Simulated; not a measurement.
**Property card for La₂SnO**

Computed with an electronic-structure code, DFT PBE, scalar-relativistic, plane waves, PAW.

Plane waves to 420 eV, a k mesh through Γ of 12×12×8 on the computed 4-atom cell and Gaussian smearing (0.10 eV); no spin polarisation.

The structure is relaxed at this level of theory with its symmetry kept, and needn't be the ground state of this composition.

```yaml
crystal:
  lattice:
    - [4.28920, 0.00000, 0.00000]
    - [0.00000, 4.28920, 0.00000]
    - [0.00000, 0.00000, 6.10834]
  atoms:
    - { symbol: La, position: [0.50000, 0.50000, 0.00000] }
    - { symbol: La, position: [0.00000, 0.00000, 0.50000] }
    - { symbol: Sn, position: [0.00000, 0.00000, 0.00000] }
    - { symbol: O, position: [0.50000, 0.50000, 0.50000] }
```

- Space group: P4/mmm (No. 123)
- Volume per atom: 28.09 Å³
- Formation energy from the elements' standard states (uncorrected): -1.220 eV/atom
- Kohn–Sham band gap: none (metal)
- Density of states at the Fermi level: 0.8 states/eV per cell
- Orbital (Löwdin) character within 0.5 eV of the Fermi level: La 5d 52 %, Sn 5p 27 %, La 4f 15 %
- Bader charge by site (e): La (1 in the cell) 1.32, La (1 in the cell) 1.61, Sn (1 in the cell) -1.54, O (1 in the cell) -1.39

Spin-orbit coupling is left out, which matters for the bands of heavy elements.

Another cell of La2SnO relaxed alike, in P6_3/mmc, lies 0.43 eV/atom lower, so this cell isn't the stable form at this level.

The cell was found from a structure generator's guess, not taken from experiment. Löwdin shares on free-atom orbitals overweight diffuse shells.

Wall-clock times, where recorded: PBE single point (4 atoms), 94 s; PBE cell relaxation (2 runs, 4 to 8 atoms), 2 to 3.1 min each. They ran on one thread of Arm Neoverse V1. Launch command: `dft run input.yaml --threads 1 --pin off --max-ram 2560MiB --backend cpu --events-out ev --progress --plain --runs-dir out`. The times give a sense of scale, and aren't a controlled comparison. The hosts were shared, so the times are rough. The program was a development build.
